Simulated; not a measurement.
Two states of NbCrF₆

```xyz
8
Lattice="-0.0083 5.5782 0.0018 5.6142 -0.0083 -0.0138 2.8135 2.7836 -4.2713" Properties=species:S:1:pos:R:3 pbc="T T T"
Nb    2.7981    2.9346   -4.1011
Cr    5.6538    5.5731   -4.0025
F     4.2804    4.1355   -4.0798
F     7.0198    4.3458   -4.2655
F     4.2734    4.1295   -0.1095
F     1.4032    4.3524   -0.0945
F     2.6277    2.9352   -2.3880
F     5.5037    5.7039   -2.0709
```

Single point with PBEsol, with U_eff = 6.92 eV on Cr d, V = 1.5 eV between Cr d and F p within 2.226 Å (all-electron-ortho-atomic projectors). Cutoff 420 eV, PAW datasets, 4×4×4 Γ-centred k mesh, cold filling (width 0.0172 eV).

State A: Nb1 up, Cr2 up (collinear spin). State B: Nb1 up, Cr2 down (collinear spin).

Compare the two self-consistent states.

State B is lower by 4.5 meV an atom at zero smearing.

| state | free energy (meV/atom) | largest moment in a small sphere (μB) | net moment (μB/cell) | gap on mesh (eV) | pressure (GPa) | largest force (eV/Å) |
| --- | --- | --- | --- | --- | --- | --- |
| A | 4.5 | 2.92 | 5.00 | 0.25 | 6.5 | 7.00 |
| B | 0.0 | 2.91 | 3.00 | 0.28 | 6.3 | 6.97 |

Origin: a strained cell with displaced atoms, so it need not be a known compound. Caveats: atoms or cell far from equilibrium.

Two timed runs behind this (inputs of 8 atoms) took 2.4 min of wall time each, on one thread of Arm Neoverse V1. Launch command: `dft run input.yaml --threads 1 --pin off --max-ram 2560MiB --backend cpu --events-out ev --progress --plain --runs-dir out`. The hosts were shared, so the times are rough. The program was a development build.
